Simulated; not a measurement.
## Structures of CaZr₃: which is lowest?

Plane-wave DFT with scalar-relativistic PAW potentials, cutoff 420 eV, Γ-centred meshes chosen by cell and gap, Gaussian smearing with energies taken to zero width. Every cell was relaxed (cell and atoms) in a run of its own, within the symmetry of its start. Functional: PBE.

Relaxed structures (starts from databases or built by putting these elements on another compound's sites):
A. R32, 8 atoms in the computed cell, a = 9.327 Å, c = 8.362 Å; sites (symmetry × multiplicity) Ca 3. × 6, Zr .2 × 9 + .2 × 9; start: built
B. Pm-3n, 8 atoms in the computed cell, a = 5.881 Å; sites (symmetry × multiplicity) Ca m-3. × 2, Zr -4m.2 × 6; start: built
C. Pm-3m, 4 atoms in the computed cell, a = 4.653 Å; sites (symmetry × multiplicity) Ca m-3m × 1, Zr 4/mm.m × 3; start: built

Q: Rank them by energy. Could pressure change the order?

A:
| structure | group | E − E(lowest) (meV/atom) | V (Å³/atom) | gap on mesh (eV) |
| --- | --- | --- | --- | --- |
| A | R32 | 0.0 | 26.25 | 0.00 |
| C | Pm-3m | 7.5 | 25.18 | 0.00 |
| B | Pm-3n | 201 | 25.43 | 0.00 |

A is lowest, 7 meV/atom under C. C is denser by 1.07 Å³/atom, so pressure favours it: ΔE/ΔV, with ΔE in eV and 1 eV/Å³ = 160.2 GPa, gives about 1.1 GPa for equal enthalpy if both cells were rigid, a rough figure since the two compress differently. Other structures may lie lower than all of these, and vibrations aren't counted.

Cost: 3 timed runs behind this (PBE cell relaxation; inputs of 4 to 8 atoms) took 20 s to 1.8 min of wall time each, on one thread of Intel Xeon 6975P-C (Granite Rapids). Launch command: `dft run input.yaml --threads 1 --pin off --max-ram 2560MiB --backend cpu --events-out ev --progress --plain --runs-dir out`. The hosts were shared with other jobs. The program was a development build.
